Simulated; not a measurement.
Method: DFT PBE, scalar-relativistic, plane waves, PAW. All cells share a 420 eV cutoff and Γ-centred k meshes spaced about 0.3 Å⁻¹ or finer (0.25 for metals, 2π included). No spin polarisation.

These are static total energies at zero pressure.

Compare these two cells of B2N, each relaxed at this level.

1.

Space group Amm2 (No. 38). a = 3.472 Å, b = 2.483 Å, c = 14.434 Å, α = 90.00°, β = 90.00°, γ = 90.00°
| atom | site | symmetry | x | y | z |
| --- | --- | --- | --- | --- | --- |
| B | 2a | mm2 | 0.0000 | 0.0000 | 0.4501 |
| B | 2a | mm2 | 0.0000 | 0.0000 | 0.1005 |
| B | 2a | mm2 | 0.0000 | 0.5000 | 0.2977 |
| B | 2a | mm2 | 0.0000 | 0.5000 | 0.1808 |
| N | 2a | mm2 | 0.0000 | 0.0000 | 0.3501 |
| N | 2a | mm2 | 0.0000 | 0.0000 | 0.0018 |

2.

Space group P-3m1 (No. 164). a = 2.582 Å, b = 2.582 Å, c = 6.853 Å, α = 90.00°, β = 90.00°, γ = 120.00°
```json
{"atom": "B", "site": "2c", "symmetry": "3m.", "x": "0.0000", "y": "0.0000", "z": "0.8727"}
{"atom": "B", "site": "2d", "symmetry": "3m.", "x": "0.3333", "y": "0.6667", "z": "0.5724"}
{"atom": "N", "site": "2d", "symmetry": "3m.", "x": "0.3333", "y": "0.6667", "z": "0.7870"}
```

**Question.** Which would you expect to be lower, and how large is the difference?

**Answer.** Cell 1 is lower, by 46 meV/atom. Cell 1 has space group Amm2 (No. 38), 10.4 Å³/atom and no gap on its mesh; cell 2 has space group P-3m1 (No. 164), 6.6 Å³/atom and no gap. Counting N atoms around B (those within 1.25 times the shortest such distance or 1.15 times the sum of covalent radii; the shortest distance is added where it is long for a bond; a slash parts the counts of unlike sites), cell 1 has B 1/2/3/4 from 2.7 Å and cell 2 has B 1/3. Cell 1 holds B–B chains (shortest 1.69 Å); cell 2 holds B–B nets (shortest 1.75 Å). In cell 1, around B on its first site lie 3 N at 1.44–1.45 Å; around B on its second site lie 1 N at 1.42 Å and 2 B at 1.70 Å; N on its first site has 3 B at 1.44–1.45 Å; 3 more sites not described. In cell 2, B on its first site has 3 N at 1.60 Å and 1 B at 1.75 Å; around B on its second site lie 1 N at 1.47 Å and 3 B at 1.79 Å; around N lie 1 B at 1.47 Å and 3 B at 1.60 Å. Both come from trial cells of a structure search, whose lowest cell (P1, 11.2 Å³/atom) lies 69 meV/atom below the lower of the two.

Weakly bound directions are ill-defined at this level, which has no dispersion term (Amm2), and this can change margins and order among such cells. A magnetic state wasn't ruled out in cells without spin, among them P-3m1. Trial moments fell under 0.15 μB along the way in Amm2 and P-3m1; another start might hold them. With atoms moved at random, cell 1 (by 69 meV/atom) fell into a lower structure. Cell 2 had no clear such test and can be a saddle point. Some types were kept out of the candidates beforehand, so the set may lack a known form.

The small energy preference for cell 1 sets planar, three-connected sheets against a dense, four-connected network. Both avoid N–N bonds and place the excess boron in B–B contacts, but they accommodate the electron shortage differently. Relative to BN, B₂N has too few electrons to fill all the bonding states of either framework. In the sheets the σ bonds can stay filled while the shortage falls on the π states; in the tetrahedral network it must fall on σ-bonding states, which is probably more costly. This fits the absence of a gap in both cells. The 1.44–1.45 Å B–N contacts in the sheets also suggest π donation from nitrogen, whereas in cell 2 the nitrogen lone pair is drawn into a fourth σ bond, and three of the four B–N bonds lengthen to 1.60 Å.

Compression should favour cell 2, given its much smaller volume, so the order found here needn't hold under pressure. The comparison doesn't show whether either cell would survive against separation into boron nitride and elemental boron.

Wall-clock times, where recorded: PBE single point (4 runs, 6 atoms), 1.4 to 13 s each on one thread; PBE cell relaxation (3 runs, 6 to 12 atoms), 11 s to 9.8 min each on one thread; PBE phonon run, 95 s on 3 threads. They ran on AMD EPYC 9R45 (Zen 5). Launch command of the longest: `dft run input.yaml --threads 1 --pin off --max-ram 2560MiB --backend cpu --events-out ev --progress --plain --runs-dir out`. Each time covers all that its run computed. The hosts were shared with other jobs. The program was a development build.
